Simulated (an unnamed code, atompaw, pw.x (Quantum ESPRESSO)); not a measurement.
## From atom to crystal: PAW (atompaw) potential for Ir

- Element: Ir
- Generator: atompaw 4.2.0.5
- Type: PAW
- Functional: PBE
- Relativity: scalar-relativistic
- Frozen core: [Kr] 4d10 4f14 5s2
- Valence charge: 15
- Reference configuration: 5p6 5d7 6s2 6p0
- Partial waves: 6s (bound): rc 2.85 bohr; 6s channel at 2.05 Ry: rc 2.60 bohr; 5p (bound): rc 1.30 bohr; 6p (bound, empty): rc 2.85 bohr; 5d (bound): rc 2.10 bohr; 5d channel at 2.05 Ry: rc 2.10 bohr; 5f channel at 0.05 Ry: rc 2.85 bohr
- Local potential: bessel scheme, radius 2.35 bohr
- Core correction: smooth core density matched at 2.40 bohr
- Augmentation charge: sinc compensation charge, radius 2.70 bohr; PAW radius 2.85 bohr; waves and projectors: custom polynom vanderbiltortho

Atomic tests: cutoffs needed: 45 Ry and 60 Ry (the cutoffs (Ry, on a coarse ladder) from which the occupation-weighted sum of valence levels, in a spherical-Bessel basis at the reference potential, stays within 10 and 1 mRy of its value at 400 Ry); ghost test: no extra level below or beside the all-electron valence levels (s, p, d, f tested) (spherical-Bessel basis up to 400 Ry, 20 bohr box); lowest eigenvalue of the overlap operator: 0.29 (s channel).

Crystal test: diamond Ir in pw.x 7.5, no spin, 8³ k-points, Fermi–Dirac smearing 0.01 Ry, cutoffs 75/750 Ry. The reference is all-electron LAPW (unnamed code) with the same functional, mesh and smearing; V0 and B0 come from Birch–Murnaghan fits to the pressures at five volumes. Errors are pseudo minus all-electron; Δ is the rms difference of the E(V) curves that follow from these fits, minima aligned, over ±6 % about the mean V0. Mesh and smearing are coarse, so the numbers serve the comparison and aren't converged zero-temperature values; the lattice is a test structure that the element need not adopt.

All-electron: a0 = 5.571 Å (V0 = 21.61 Å³/atom), B0 = 182.3 GPa.

Q: How far does the potential miss the all-electron equation of state?

A: mean pressure error (GPa): +1.29; a0 (Å): 5.583; a0 error (%): +0.22; B0 error (%): +0.8; Δ (meV/atom): 5.8. The largest radius (2.85 bohr) exceeds half the bond length (2.28 bohr), so the spheres overlap, which is one possible source of error among others.

```json
{"V (Å³/atom)": "20.480", "P all-electron (GPa)": "11.23", "P pseudo (GPa)": "12.96"}
{"V (Å³/atom)": "21.019", "P all-electron (GPa)": "5.43", "P pseudo (GPa)": "6.90"}
{"V (Å³/atom)": "21.558", "P all-electron (GPa)": "0.45", "P pseudo (GPa)": "1.70"}
{"V (Å³/atom)": "22.097", "P all-electron (GPa)": "-3.84", "P pseudo (GPa)": "-2.77"}
{"V (Å³/atom)": "22.636", "P all-electron (GPa)": "-7.51", "P pseudo (GPa)": "-6.59"}
```

Q: At the middle volume, how do free energy and pressure move when the wave cutoff is lowered (ecutrho held at 750 Ry)?

A:

```json
{"cutoff (Ry)": "34", "shift of F (meV/atom)": "+169.9", "shift of P (GPa)": "-2.15"}
{"cutoff (Ry)": "45", "shift of F (meV/atom)": "+90.3", "shift of P (GPa)": "-1.80"}
{"cutoff (Ry)": "60", "shift of F (meV/atom)": "+6.2", "shift of P (GPa)": "-0.52"}
```

Input at the middle volume:

```
&control
  calculation='scf', prefix='x', pseudo_dir='./', outdir='./tmp', tstress=.true., disk_io='none'
/
&system
  ibrav=0, nat=2, ntyp=1, ecutwfc=75, ecutrho=750, nbnd=24,
  occupations='smearing', smearing='fd', degauss=0.01
/
&electrons
  conv_thr=1e-09, mixing_beta=0.4, electron_maxstep=70
/
ATOMIC_SPECIES
Ir 1.0 Ir.UPF
CELL_PARAMETERS angstrom
  0.00000000 2.78314707 2.78314707
  2.78314707 0.00000000 2.78314707
  2.78314707 2.78314707 0.00000000
ATOMIC_POSITIONS crystal
Ir 0.0000 0.0000 0.0000
Ir 0.2500 0.2500 0.2500
K_POINTS automatic
8 8 8 0 0 0
```

```bash
pw.x < Ir.scf.in > Ir.scf.out
```

Lines of the output:

```
Message from routine setup:
     using ibrav=0 with symmetry is DISCOURAGED, use correct ibrav instead
     lattice parameter (alat)  =       7.4379  a.u.
     unit-cell volume          =     290.9612 (a.u.)^3
     number of electrons       =        30.00
     number of Kohn-Sham states=           24
     kinetic-energy cutoff     =      75.0000  Ry
     charge density cutoff     =     750.0000  Ry
     scf convergence threshold =      1.0E-09
     Exchange-correlation= SLA PW PBX PBC
     number of k points=    29  Fermi-Dirac smearing, width (Ry)=  0.0100
     iteration #  1     ecut=    75.00 Ry     beta= 0.40
     total energy              =   -1640.23029503 Ry
     estimated scf accuracy    <       0.03147584 Ry
     iteration #  2     ecut=    75.00 Ry     beta= 0.40
     total energy              =   -1640.22705352 Ry
     estimated scf accuracy    <       0.01022527 Ry
     iteration #  3     ecut=    75.00 Ry     beta= 0.40
     total energy              =   -1640.22750536 Ry
     estimated scf accuracy    <       0.00001366 Ry
     iteration #  4     ecut=    75.00 Ry     beta= 0.40
     total energy              =   -1640.22751509 Ry
     estimated scf accuracy    <       0.00000487 Ry
     iteration #  5     ecut=    75.00 Ry     beta= 0.40
     total energy              =   -1640.22751665 Ry
     estimated scf accuracy    <       0.00000016 Ry
     iteration #  6     ecut=    75.00 Ry     beta= 0.40
     total energy              =   -1640.22751662 Ry
     estimated scf accuracy    <       0.00000007 Ry
     iteration #  7     ecut=    75.00 Ry     beta= 0.40
     total energy              =   -1640.22751662 Ry
     estimated scf accuracy    <          2.0E-09 Ry
     iteration #  8     ecut=    75.00 Ry     beta= 0.40
     total energy              =   -1640.22751662 Ry
     estimated scf accuracy    <          1.8E-09 Ry
     iteration #  9     ecut=    75.00 Ry     beta= 0.40
     the Fermi energy is    14.6252 ev
!    total energy              =   -1640.22751662 Ry
     estimated scf accuracy    <          5.7E-12 Ry
     smearing contrib. (-TS)   =      -0.00948201 Ry
     convergence has been achieved in   9 iterations
          total   stress  (Ry/bohr**3)                   (kbar)     P=       16.99
     Message from routine punch:
     Nothing written, as per user request (disk_io='none')
```

The run at the middle volume (29 k-points, 9 iterations) took about 1.7 min on one core of a shared host (Intel(R) Xeon(R) Platinum 8488C, 96 threads, 744 GiB, load 62).
